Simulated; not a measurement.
Input

```yaml
crystal:
  lattice:
    - [-1.6595637124, 1.6595477897, 1.1448786697]
    - [1.6595477897, -1.6595637124, 1.1448786697]
    - [2.7263085783, 2.7263085783, -1.1449078321]
  atoms:
    - { symbol: Cr, position: [0.9999949424, 5.0576e-06, 1.0] }
    - { symbol: Cr, position: [0.7500050576, 0.2499949424, 0.5] }
hamiltonian:
  xc: pbe
  pseudopotentials:
    kind: paw
    paw:
      Cr: "pseudopotentials/Cr.paw"
basis:
  ecutwfc: 420
  fft_grid_basis: typed
kpoints:
  mp_grid: { grid: [17, 17, 9], shift: [0, 0, 0] }
magnetization:
  spin_polarized: false
scf:
  occupations: { method: fermi_dirac, width: 0.1 }
  lower_state_search: "off"
output:
  stress: true
  write_density: true
  write_potential: true
  elf: true
  volumetric_format: npy
```

Terminal output

```
Warning: 4 symmetry operations that the atoms keep within the bar at which the run's group was sought (crystal.symmetry.tolerance 1.0e-5, or twice it) were not taken beside the 4 unitary ones that the detection took (of a slab, those that keep its plane). If the more symmetric cell is meant, write the vectors of crystal.lattice to more decimals, or, with the positions in fractional coordinates, give it by lengths and angles (which lays the cell in the standard orientation, to which the deck's other Cartesian keys then refer), with the lengths that are meant to be equal typed equal, the angles likewise, and each angle that the symmetry fixes typed at its exact value (of a frozen-density pass: in the run whose state it reads). The detection then takes those 4 too, where the atoms keep them as a group. The lattice (crystal.lattice as typed, or as saved on a frozen-density pass laid at its state's geometry) misses each of them by more than the tolerance, the farthest off changing a squared length by the fraction 3.5e-5. The run does not impose them: its cell is that one, or, where this deck is also told that its lattice was moved onto its group, that cell laid onto the operations that were taken. If the cell is strained on purpose, what lies past the tolerance is rightly left out.
Engine: dft, x86_64-unknown-linux-gnu
Pseudopotentials: kind: paw
Pseudopotential: Cr, paw, valence charge 14, recommended cutoff 420 eV (normal) 
Functional definition: PBE
  parameter kappa = 0.804
  parameter beta = 0.06672455060314922
  exchange = pbe_x(kappa = kappa, mu = beta*pi^2/3)
  correlation = pbe_c(beta = beta)
Crystal: 2 atoms, lattice volume = 20.720 Å³
Basis set: ecut = 420 eV, 409 PW (Γ)
Bands: 18, of which v1, the nominal top of the filled ones, is band 14 counted from 1 (13 counted from 0)
Symmetry: 4 space group operations
Space group: C2/c (ITA 15), of the structure as read, at distance tolerance 2.7e-5 Å
k-points: 693 of 2601
Non-local potential: Cr, projectors of the file, l = 0: 3, l = 1: 2, l = 2: 3, l = 3: 1
PAW form: soft (Blöchl's): semilocal exchange-correlation on the pseudo side does not see the compensation charge
PAW one-centre angular grid: Cr, 590 points (default); XC on 64 Gauss nodes
Initial density: superposition of atomic densities (neutral atoms: chi_scale 0, normalization atom), corrected by the library's trained network
Initial wavefunctions: pseudopotential atomic-orbital guess
Functional: x = pbe(κ = 0.804, μ = 0.2195149727645171), c = pbe(β = 0.06672455060314922)
SCF iter   1: F=—  HF=-6754.790076 eV  |F-HF|=—  |Δ(HF+E_count)|=         —  Δρ=7.82e-3  dr2=4.60e-3  ethr=1.77e-3  ⟨swp⟩=3.6  Hψ=44460  notcnv=0
SCF iter   2: F=—  HF=-6754.789169 eV  |F-HF|=—  |Δ(HF+E_count)|=   9.07e-4  Δρ=3.84e-3  dr2=1.07e-3  ethr=1.64e-5  ⟨swp⟩=1.0  Hψ=18018  notcnv=0
SCF iter   3: F=—  HF=-6754.789167 eV  |F-HF|=—  |Δ(HF+E_count)|=   2.00e-6  Δρ=6.41e-4  dr2=3.40e-5  ethr=3.82e-6  ⟨swp⟩=2.4  Hψ=17850  notcnv=0
SCF iter   4: F=—  HF=-6754.789169 eV  |F-HF|=—  |Δ(HF+E_count)|=   2.05e-6  Δρ=3.30e-4  dr2=1.47e-5  ethr=1.21e-7  ⟨swp⟩=2.0  Hψ=22250  notcnv=0
iter 5 did not close the SCF: its close was put off for the readings that it lacked (scf_convergence_deferred on its scf_iter line)
SCF iter   5: F=-6754.789164 eV  HF=-6754.789164 eV  |F-HF|=9.71e-8  |Δ(HF+E_count)|=   4.27e-6  Δρ=3.04e-5  dr2=5.88e-8  ethr=5.26e-8  ⟨swp⟩=3.0  Hψ=24894  notcnv=0
SCF iter   6: F=-6754.789164 eV  HF=-6754.789164 eV  |F-HF|=2.61e-9  |Δ(HF+E_count)|=   1.02e-7  Δρ=6.87e-6  dr2=5.32e-9  ethr=2.10e-10  ⟨swp⟩=4.3  Hψ=63799  notcnv=0
SCF 1 converged in 6 iterations: F = -6754.789164 eV  dr2 = 5.32e-9
SCF converged after 6 iterations
Free energy (F): -6754.789164 eV
Harris-Foulkes:  -6754.789164 eV  (|F-HF|=2.61e-9)
Internal energy: -6754.736661 eV  (E = F + TS)
E sigma→0 (E₀):  -6754.762913 eV
Entropy (-TS):   -0.052504 eV (-26.252 meV/atom)
Fermi energy:    21.885581 eV
--- Per-component energies (eV) ---
  E_band       = -217.971853
  E_kinetic    = 695.600019
  E_local      = -2179.199371  (includes V_loc(G=0)·N_el)
  E_nonlocal   = 160.765795
  E_hartree    = 974.894917
  E_xc         = -282.828161
  E_vxc        = -361.127028  (∫ρ·V_xc dr)
  E_paw        = -2392.794264  (= ΣΔE_a)
  E_vpaw       = -483.805607  (= ΣTr[D̂ρ^β])
  E_aug_tail   = 0.000645  (compensation charges beyond the density's cutoff)
  E_ewald      = -3731.176242
  E_smearing   = -0.052504  (= −TS)
  E_closure    = -0.000000  (closes the sum)
  Σ components = -6754.789164   (vs F -6754.789164, Δ=0.00e0)
--- Stress (GPa, compression-positive) ---
       40.675554       0.771828       0.004284
        0.771828      40.675554       0.004284
        0.004284       0.004284      40.273788
  P = ⅓ Tr σ = 40.5416 GPa (405.416 kbar)
--- Band table (eV; the first three rows and the last of 693) ---
  k-point 0: bands = ["-49.8692", "-49.5004", "-21.7687", "-20.8790", "-20.5051", "-20.3674", "-20.3611", "-20.2834", "13.8070", "17.1078", "19.8444", "20.0621", "20.9620", "22.3417", "22.7003", "22.7196", "23.6762", "23.6857"]
  k-point 1: bands = ["-49.8583", "-49.5118", "-21.7258", "-20.8701", "-20.5241", "-20.3597", "-20.3590", "-20.3304", "13.9591", "17.1275", "19.8410", "20.0361", "21.0279", "22.1664", "22.7399", "22.8075", "23.2726", "23.5904"]
  k-point 2: bands = ["-49.8270", "-49.5445", "-21.6019", "-20.8441", "-20.5698", "-20.4649", "-20.3534", "-20.3462", "14.3992", "17.1444", "19.8539", "19.9794", "21.2235", "21.7764", "22.2869", "22.8700", "22.9463", "23.3316"]
  k-point 692: bands = ["-49.5936", "-49.5877", "-21.6811", "-21.6699", "-20.5823", "-20.5608", "-20.4440", "-20.4410", "17.1346", "17.1859", "18.9813", "18.9887", "22.5686", "22.6639", "23.4302", "23.4448", "24.4680", "24.4939"]
```

Launched by

```sh
dft run input.yaml --threads 1 --pin off --max-ram 3584MiB --backend cpu --events-out ev --progress --plain --runs-dir out
```

On 1 thread of Intel(R) Xeon(R) Platinum 8259CL CPU @ 2.50GHz (Skylake/Cascade Lake) (shared host) this took about 29 s of wall time and 26 s of CPU time.
